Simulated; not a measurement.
# Relaxing an invented MgRuC₆N₆ structure

Level of theory: DFT PBE, scalar-relativistic, plane waves, PAW. Cutoff 420 eV, Gaussian smearing, Γ-centred meshes. Cell and atoms relax first on a coarse mesh and then on a finer one. In between, the cell is made exact in the group found at 0.06 Å. In metals the finer mesh still leaves noise of several meV/atom or more. The steps can't lower the symmetry of their start. Collinear spin, starting moments Ru 1.0 μB.

The cell of MgRuC₆N₆ is invented: cyanide-bridged rock-salt net of two metals, 0 guest cations a cell (Fm-3m, No. 225). The dimensions are guesses.

```cif
data_structure
_symmetry_space_group_name_H-M 'P 1'
_symmetry_Int_Tables_number 1
_cell_length_a 7.2705
_cell_length_b 7.2705
_cell_length_c 7.2705
_cell_angle_alpha 60.000
_cell_angle_beta 60.000
_cell_angle_gamma 60.000
_cell_volume 271.75
loop_
_atom_site_label
_atom_site_type_symbol
_atom_site_fract_x
_atom_site_fract_y
_atom_site_fract_z
_atom_site_occupancy
Mg1 Mg 0.50000 0.50000 0.50000 1
Ru1 Ru 0.00000 0.00000 0.00000 1
C1 C 0.81560 0.18440 0.18440 1
C2 C 0.18440 0.81560 0.18440 1
C3 C 0.18440 0.18440 0.81560 1
C4 C 0.18440 0.81560 0.81560 1
C5 C 0.81560 0.18440 0.81560 1
C6 C 0.81560 0.81560 0.18440 1
N1 N 0.70181 0.29819 0.29819 1
N2 N 0.29819 0.70181 0.29819 1
N3 N 0.29819 0.29819 0.70181 1
N4 N 0.29819 0.70181 0.70181 1
N5 N 0.70181 0.29819 0.70181 1
N6 N 0.70181 0.70181 0.29819 1
```

The zero of energy is the elements' standard structures at the same level (N₂ as a molecule); no fitted shifts are applied.

Question: Where does the relaxation end?

Answer: The symmetry stays Fm-3m (No. 225). The volume per atom grows by 13.8 %, from 19.4 to 22.1 Å³. The shortest distance stays 1.17 Å (C–N). The energy falls by about 0.10 eV/atom (the start's value is from the coarse mesh). Conventional cell: a = 10.736 Å. Mg has 6 N at 2.16 Å; Ru has 6 C at 2.03 Å; C has 1 N at 1.17 Å and 1 Ru at 2.03 Å; around N lie 1 C at 1.17 Å and 1 Mg at 2.16 Å.

```
Mg Ru C N
1.0
     0.00000    5.36780    5.36780
     5.36780    0.00000    5.36780
     5.36780    5.36780    0.00000
Mg Ru C N
1 1 6 6
Direct
  0.50000 0.50000 0.50000
  0.00000 0.00000 0.00000
  0.81052 0.18948 0.18948
  0.18948 0.81052 0.18948
  0.18948 0.18948 0.81052
  0.18948 0.81052 0.81052
  0.81052 0.18948 0.81052
  0.81052 0.81052 0.18948
  0.70164 0.29836 0.29836
  0.29836 0.70164 0.29836
  0.29836 0.29836 0.70164
  0.29836 0.70164 0.70164
  0.70164 0.29836 0.70164
  0.70164 0.70164 0.29836
```

Question: Give its energy and gap.

Answer: The energy over the elements is +0.27 eV/atom and the gap on the 6×6×6 mesh of the 14-atom cell is 0 eV (a metal). The net moment per atom is 0.14 μB. The moment by site is Ru 0.9 μB.

It can't be a ground state, since the elements alone are lower.

The last run used collinear spin and Gaussian smearing of 0.10 eV. The reference form of C is held partly by dispersion forces, which this level lacks. Another magnetic order may lie lower. Symmetry constrained the relaxation, so the result can be a saddle point. In all, the 3 runs took 3.5 min on 1 thread of Intel(R) Xeon(R) Platinum 8488C (Sapphire Rapids), with other jobs on the host. Site moments count only spheres around the atoms; the net moment includes the space between them.
